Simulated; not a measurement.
Structure relaxation of IF3

The calculation used DFT PBE, scalar-relativistic, plane waves, PAW. Cutoff 420 eV, Γ-centred k mesh, Gaussian smearing, no spin polarisation in the final step.

The start puts IF3 on the ReO3 structure type (Pm-3m, No. 221), with I in place of Re, F in place of O, at a guessed volume.

```
I F
1.0
     4.34405    0.00000    0.00000
     0.00000    4.34405    0.00000
     0.00000    0.00000    4.34405
I F
1 3
Direct
  0.00000 0.00000 0.00000
  0.50000 0.00000 0.00000
  0.00000 0.50000 0.00000
  0.00000 0.00000 0.50000
```

Cell and atoms relax at zero pressure; the relaxation can't lower the symmetry of the start. After a coarse first stage the cell is made exact in the group found at 0.06 Å.

Energies over the elements count from the elements' standard structures at the same level (F₂ as a molecule), with no empirical corrections.

Question: Describe the relaxed structure.

Answer: It keeps Pm-3m (No. 221). The result has the ReO3 structure. Conventional cell: a = 4.550 Å. I has 6 F at 2.27 Å; around F lie 2 I at 2.27 Å.

```
I F
1.0
     4.54956    0.00000    0.00000
     0.00000    4.54956    0.00000
     0.00000    0.00000    4.54956
I F
1 3
Direct
  0.00000 0.00000 0.00000
  0.50000 0.00000 0.00000
  0.00000 0.50000 0.00000
  0.00000 0.00000 0.50000
```

Question: What are its volume, energy, density and gap?

Answer: The volume per atom is 23.54 Å³, the density is 3.24 g/cm³ and the energy over the elements is -1.02 eV/atom. The gap on the 10×10×10 mesh is 0 eV (a metal).

The final run used a 10×10×10 mesh on its 4-atom cell and 0.10 eV smearing. The k mesh leaves about 4 meV/atom of noise in metals. Spin–orbit coupling is left out. A structure relaxed within its symmetry needn't be a true minimum. The steps took roughly 19 core-seconds in all.

Cost: 3 runs of about 0.32 core-minutes in all, on Intel Xeon 6975P-C (Granite Rapids) (shared hosts).